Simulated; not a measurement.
Method: DFT PBE, scalar-relativistic, plane waves, PAW. Cutoff 420 eV, Γ-centred meshes of about 0.25 Å⁻¹ or finer for metals and 0.3 Å⁻¹ for insulators (2π included), Gaussian smearing. No spin polarisation.

Temperature and zero-point effects are left out.

Two forms of Ge4S were relaxed alike.

A.

```
Ge S
1.0
     1.93299    1.11601    7.73508
    -1.93299    1.11601    7.73508
     0.00000   -2.23202    7.73508
Ge S
4 1
Direct
  0.39986 0.39986 0.39986
  0.80615 0.80615 0.80615
  0.19385 0.19385 0.19385
  0.60014 0.60014 0.60014
  0.00000 0.00000 0.00000
```

B.

```
Ge S
1.0
     2.07689    1.19909    8.56391
    -2.07689    1.19909    8.56391
     0.00000   -2.39818    8.56391
Ge S
4 1
Direct
  0.91304 0.91304 0.91304
  0.08696 0.08696 0.08696
  0.45137 0.45137 0.45137
  0.54863 0.54863 0.54863
  0.00000 0.00000 0.00000
```

**Question.** Which is lower in energy, and by how much?

**Answer.** B is lower, by 23 meV/atom. A has space group R-3m (No. 166), 20.0 Å³/atom and no gap on its mesh; B has space group R-3m (No. 166), 25.6 Å³/atom and no gap. Counting Ge atoms around S (those within 1.25 times the shortest such distance or 1.15 times the sum of covalent radii, 1.27 where that leaves under three; the shortest distance is added where it exceeds 1.18 times the sum of covalent radii), A has S 6 from 2.7 Å and B has S 2. A and B both hold Ge–Ge nets. The lower one is the more open, so pressure narrows the difference. Even the lower one lies +0.10 eV/atom against the reference forms of the elements (uncorrected), so neither is stable at this level. In A, Ge on its first site is surrounded by 3 S at 2.71 Å and 3 Ge at 2.80 Å; Ge on its second site is surrounded by 3 Ge at 2.56 Å and 3 Ge at 2.80 Å; S is surrounded by 6 Ge at 2.71 Å. In B, Ge on its first site has 1 S at 2.23 Å and 3 Ge at 2.53 Å; Ge on its second site is surrounded by 4 Ge at 2.50–2.53 Å; S is surrounded by 2 Ge at 2.23 Å. Both come from trial cells of a structure search, whose lowest cell (Pmma, 25.4 Å³/atom) lies 133 meV/atom below the lower of the two.

For metals, differences of a few meV/atom aren't resolved. Cells relaxed within their symmetry can be saddle points. Some structure types and database cells were kept out of the candidates from the start, so a known form may be missing.

Run times: 3 of the runs behind this (PBE cell relaxation; inputs of 5 to 10 atoms) took 85 s to 3.5 min of wall time each, on one thread of Intel Xeon 6975P-C (Granite Rapids). Launch command: `dft run input.yaml --threads 1 --pin off --max-ram 2560MiB --backend cpu --events-out ev --progress --plain --runs-dir out`. The hosts were shared, so the times are rough. The program was a development build.
